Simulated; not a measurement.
Ribbons are cut from the relaxed ZnSe monolayer (P3m1, bond 2.34 Å, gap on the mesh 1.92 eV); N counts dimer lines (armchair) or zigzag chains, and the edge energy is per length, the mean of both edges over the sheet. Caps count from half an H2 molecule.

Computed with DFT PBEsol, scalar-relativistic, plane waves, PAW.

Plane waves to 420 eV, a k mesh through Γ of 1×1×5 on the computed 16-atom cell and Gaussian smearing (0.05 eV); no spin polarisation.

Start (armchair, N = 6 with H caps):

```
CELL_PARAMETERS angstrom
21.80000 0.00000 0.00000
0.00000 9.50000 0.00000
0.00000 0.00000 6.98068
ATOMIC_POSITIONS crystal
Zn 0.63866 0.48951 0.33333
Zn 0.73110 0.48951 0.83333
Zn 0.45378 0.48951 0.33333
Zn 0.54622 0.48951 0.83333
Zn 0.26890 0.48951 0.33333
Zn 0.36134 0.48951 0.83333
Se 0.73110 0.51049 0.16667
Se 0.54622 0.51049 0.16667
Se 0.63866 0.51049 0.66667
Se 0.36134 0.51049 0.16667
Se 0.45378 0.51049 0.66667
Se 0.26890 0.51049 0.66667
H 0.79245 0.50344 0.72272
H 0.20755 0.50344 0.22272
H 0.78928 0.49728 0.27157
H 0.21072 0.49728 0.77157
```

Q: What does the relaxation give?

A: The free energy falls by 99 meV/atom. It ends far from its start (an atom moved by over half a bond, or the period changed much).

| Property | Result |
| --- | --- |
| edge energy (eV/Å) | 0.101 |
| period (Å) | 5.954 |
| gap on the mesh (eV) | 3.36 |
| highest filled level or Fermi level under vacuum (eV) | 6.10 |

Relaxed structure:
```xyz
16
Lattice="21.8000 0.0000 0.0000 0.0000 9.5000 0.0000 0.0000 0.0000 5.9536" Properties=species:S:1:pos:R:3 pbc="T T T"
Zn   13.3180    5.3712    2.0475
Zn   14.7277    3.7311    4.8021
Zn   10.2022    6.1904    2.0702
Zn   11.5978    6.1904    5.0470
Zn    7.0723    3.7311    1.8253
Zn    8.4820    5.3712    5.0243
Se   15.3609    4.8149    0.9655
Se   12.1665    7.2221    1.1382
Se   12.5419    4.2892    3.9954
Se    9.2581    4.2892    1.0186
Se    9.6335    7.2221    4.1150
Se    6.4391    4.8149    3.9423
H    15.7232    2.8161    4.0601
H     6.0768    2.8161    1.0833
H    15.6402    3.5718    1.7245
H     6.1598    3.5718    4.7013
```

The gap is read on a mesh, which can miss the band edges, so it can be too wide.

It took 5.3 min on 4 threads of Intel(R) Xeon(R) 6975P-C (Granite Rapids), with other jobs on the host, peak memory 2.4 GiB.